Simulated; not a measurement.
A substitution in RbLaS2

Computed with an electronic-structure code (plane waves, PAW, 420 eV cutoff): PBE, scalar-relativistic, spin polarisation where moments were expected, Gaussian smearing of 0.05 eV.

RbLaS2 was relaxed to zero pressure in the NaFeO2-type structure.

Symmetry: R-3m, No. 166, trigonal system. The conventional cell has a = 4.328 Å, b = 4.328 Å, c = 23.047 Å, α = 90.00°, β = 90.00°, γ = 120.00°. Rb (site symmetry -3m) has 6 S at 3.41 Å as nearest neighbours. La (site symmetry -3m) is surrounded by 6 S at 2.92 Å. S (site symmetry 3m) is surrounded by 3 La at 2.92 Å. Neighbours are those within 15 % of a site's shortest distance, so a longer bond may be listed from one end only.

Results for RbLaS2: a (Å) 4.328, c (Å) 23.047, V (Å³/atom) 31.15, shortest unlike bond (Å) 2.92, gap (eV) 2.68, B0 (GPa) 36, E_f (eV/atom) -1.91.

Problem. All La is replaced by Lu and the cell relaxed again in the same space group. What comes out?

Solution. RbLuS2: a (Å) 4.002, c (Å) 22.989, V (Å³/atom) 26.57, shortest unlike bond (Å) 2.73, gap (eV) 2.33, B0 (GPa) 44, E_f (eV/atom) -1.82.

The volume changes by −14.7 %, or −5.2 % in mean length, and the shortest unlike bond by -0.19 Å. The bulk modulus goes from 36.4 to 44.0 GPa, as V^−1.2: with like bonding the larger cell is the softer. The formation energy moves by 0.09 eV/atom, so RbLaS2 is the more strongly bound against its own elements. From La to Lu the volume falls from 31.15 to 26.57 Å³/atom, 0.37 % in length per added proton. This is the lanthanide contraction: the added 4f electrons screen the growing nuclear charge poorly, so the outer shells shrink.

The heavy elements are treated without spin–orbit coupling. The gaps are differences of one-electron levels. E_f is the formation energy from the elements run alike, at 0 K, without zero-point energy or dispersion between the molecules, chains or layers of the solid elements; it is good to about 0.01 eV/atom as a calculation.

All runs used the PAW datasets of the set soft_2.

Wall-clock times with 4 atoms in the input, where recorded: PBE fixed-volume relaxation (14 runs), 31 to 49 s each; PBE single point (2 runs), 48 to 55 s each. They ran on 2 threads of Arm Neoverse V1 or Intel Xeon Platinum 8375C (Ice Lake). Launch command: `dft run input.yaml --threads 2 --pin off --max-ram 2662MiB --backend cpu --events-out ev --progress --plain --runs-dir out`. Each time covers all that its run computed. The hosts were shared, so the times are rough. The program was a development build.
